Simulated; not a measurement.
The calculation used DFT PBE, scalar-relativistic, plane waves, PAW, and for the lanthanide a 4f-in-core norm-conserving potential. Cutoff 690 eV, Γ-centred meshes of about 0.25 Å⁻¹ or finer for metals and 0.3 Å⁻¹ for insulators (2π included), Gaussian smearing. No spin polarisation.

A search over trial structures of TbGe5 gave this relaxed cell.

```yaml
crystal:
  lattice:
    - [4.85611, 0.00000, 0.00000]
    - [-2.42805, 4.20551, 0.00000]
    - [0.00000, 0.00000, 5.93411]
  atoms:
    - { symbol: Tb, position: [0.00000, 0.00000, 0.50000] }
    - { symbol: Ge, position: [0.33333, 0.66667, 0.77740] }
    - { symbol: Ge, position: [0.33333, 0.66667, 0.22260] }
    - { symbol: Ge, position: [0.66667, 0.33333, 0.22260] }
    - { symbol: Ge, position: [0.66667, 0.33333, 0.77740] }
    - { symbol: Ge, position: [0.00000, 0.00000, 0.00000] }
```

Wave vectors count in units of this cell's reciprocal vectors.

**Question.** Is this structure dynamically stable, and if not, what does it turn into?

**Answer.** No. The phonons on a 2×2×1 q mesh of the computed 6-atom cell go imaginary, to 28i cm⁻¹ at q = (0.00, -0.50, 0.00). (Phonon run: 6×6×6 k mesh, Gaussian smearing of 0.10 eV.) With atoms moved at random and symmetry off, it falls by 42 meV/atom into P2_1/m (No. 11). Conventional cell: a = 5.982 Å, b = 4.162 Å, c = 9.872 Å, β = 97.9°. Around Tb lie 11 Ge at 3.04–3.30 Å and 2 Ge at 3.48–3.49 Å; Ge on its first site is surrounded by 3 Ge at 2.73 Å, 7 Ge at 2.94–3.21 Å and 2 Tb at 3.09 Å; around Ge on its second site lie 3 Ge at 2.59–2.61 Å, 2 Tb at 3.06 Å, 4 Ge at 3.33–3.45 Å and 1 Tb at 3.49 Å; around Ge on its third site lie 8 Ge at 2.81–3.07 Å, 3 Tb at 3.19–3.30 Å and 1 Ge at 3.45 Å; 2 more sites not described.

```yaml
crystal:
  lattice:
    - [5.98227, 0.00000, 0.00000]
    - [0.00000, 4.16212, 0.00000]
    - [-1.35187, 0.00000, 9.77906]
  atoms:
    - { symbol: Tb, position: [0.44733, 0.25000, 0.76922] }
    - { symbol: Tb, position: [0.55267, 0.75000, 0.23078] }
    - { symbol: Ge, position: [0.84568, 0.25000, 0.40465] }
    - { symbol: Ge, position: [0.76675, 0.75000, 0.91876] }
    - { symbol: Ge, position: [0.36262, 0.25000, 0.43225] }
    - { symbol: Ge, position: [0.19967, 0.75000, 0.91980] }
    - { symbol: Ge, position: [0.15432, 0.75000, 0.59535] }
    - { symbol: Ge, position: [0.23325, 0.25000, 0.08124] }
    - { symbol: Ge, position: [0.63738, 0.75000, 0.56775] }
    - { symbol: Ge, position: [0.80033, 0.25000, 0.08020] }
    - { symbol: Ge, position: [0.91699, 0.25000, 0.68332] }
    - { symbol: Ge, position: [0.08301, 0.75000, 0.31668] }
```

Phonons of metals hang on the k mesh and the smearing.

The lanthanide is trivalent by construction, without f bands, f moments or other valences.

Wall-clock times, where recorded: PBE cell relaxation (2 runs, 6 to 12 atoms), 2.7 to 19 min each on 1 to 4 threads; PBE phonon run, 14 min on 3 threads. They ran on Intel Xeon at 2.5 GHz (Skylake/Cascade Lake). Launch command of the longest: `dft run input.yaml --threads 4 --pin off --max-ram 11264MiB --backend cpu --events-out ev --progress --plain --runs-dir out`. This isn't a like-for-like benchmark. The hosts were shared, and the program was a development build.
